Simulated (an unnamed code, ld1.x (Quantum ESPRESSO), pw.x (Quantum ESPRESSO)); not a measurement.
**What a changed setting does to a pw.x run (bcc S)**

Potential: norm-conserving RRKJ (Kleinman–Bylander form), ld1.x (Quantum ESPRESSO) 7.5, LDA (PW92); core [Ne], reference 3s1.75 3p4.25; waves: 3s (bound): rc 1.25 bohr; 3p (bound): rc 1.65 bohr; 3d channel at 0.3 Ry: rc 1.60 bohr; local part: all-electron potential smoothed inside 1.12 bohr (lloc = -1); core correction: a·sin(br)/r model core inside 1.20 bohr.

The reference run (k-mesh 15³, cutoffs 60/240 Ry, Fermi–Dirac 0.01 Ry, mixing_beta 0.4, conv_thr 1e-9, no spin) gives 0.50 GPa at 14.574 Å³/atom, where all-electron LAPW gives 1.02 GPa. This run, with its own iteration cap, changes tot_charge to -2, a wrong or extreme entry chosen on purpose.

```
&control
  calculation='scf', prefix='x', pseudo_dir='./', outdir='./tmp', tstress=.true., disk_io='none'
/
&system
  ibrav=0, nat=1, ntyp=1, ecutwfc=60, ecutrho=240, nbnd=10,
  occupations='smearing', smearing='fd', degauss=0.01, tot_charge=-2
/
&electrons
  conv_thr=1e-09, mixing_beta=0.4, electron_maxstep=70
/
ATOMIC_SPECIES
S 1.0 S.UPF
CELL_PARAMETERS angstrom
  -1.53876721 1.53876721 1.53876721
  1.53876721 -1.53876721 1.53876721
  1.53876721 1.53876721 -1.53876721
ATOMIC_POSITIONS crystal
S 0.0000 0.0000 0.0000
K_POINTS automatic
15 15 15 0 0 0
```

```bash
pw.x < S.scf.in > S.scf.out
```

Problem. How does the run end?

Solution. It converges in 7 iterations; the free energy moves by +23.90 eV/atom and the pressure by +410.86 GPa. The cell is charged against a uniform background, so energy and pressure depend on the zero of the potential and are not those of the crystal.

```
Message from routine setup:
     using ibrav=0 with symmetry is DISCOURAGED, use correct ibrav instead
     lattice parameter (alat)  =       5.0365  a.u.
     unit-cell volume          =      98.3502 (a.u.)^3
     number of electrons       =         8.00
     number of Kohn-Sham states=           10
     kinetic-energy cutoff     =      60.0000  Ry
     charge density cutoff     =     240.0000  Ry
     scf convergence threshold =      1.0E-09
     Exchange-correlation= PW
     number of k points=   120  Fermi-Dirac smearing, width (Ry)=  0.0100
     iteration #  1     ecut=    60.00 Ry     beta= 0.40
     total energy              =     -19.08576733 Ry
     estimated scf accuracy    <       0.01619606 Ry
     iteration #  2     ecut=    60.00 Ry     beta= 0.40
     total energy              =     -19.08596690 Ry
     estimated scf accuracy    <       0.00184078 Ry
     iteration #  3     ecut=    60.00 Ry     beta= 0.40
     total energy              =     -19.08632340 Ry
     estimated scf accuracy    <       0.00001259 Ry
     iteration #  4     ecut=    60.00 Ry     beta= 0.40
     total energy              =     -19.08632530 Ry
     estimated scf accuracy    <       0.00000077 Ry
     iteration #  5     ecut=    60.00 Ry     beta= 0.40
     total energy              =     -19.08632536 Ry
     estimated scf accuracy    <       0.00000003 Ry
     iteration #  6     ecut=    60.00 Ry     beta= 0.40
     total energy              =     -19.08632536 Ry
     estimated scf accuracy    <          1.1E-09 Ry
     iteration #  7     ecut=    60.00 Ry     beta= 0.40
     the Fermi energy is    13.8112 ev
!    total energy              =     -19.08632536 Ry
     estimated scf accuracy    <          1.4E-10 Ry
     smearing contrib. (-TS)   =      -0.00109078 Ry
     The total energy is F=E-TS. E is the sum of the following terms:
     one-electron contribution =       9.15551007 Ry
     hartree contribution      =       1.29528410 Ry
     xc contribution           =      -7.00865158 Ry
     ewald contribution        =     -22.52737718 Ry
     convergence has been achieved in   7 iterations
          total   stress  (Ry/bohr**3)                   (kbar)     P=     4113.61
     Message from routine punch:
     Nothing written, as per user request (disk_io='none')
```

The run took about 8.7 s on one core of a shared host (Neoverse-V1, 32 threads, 247 GiB, load 11).
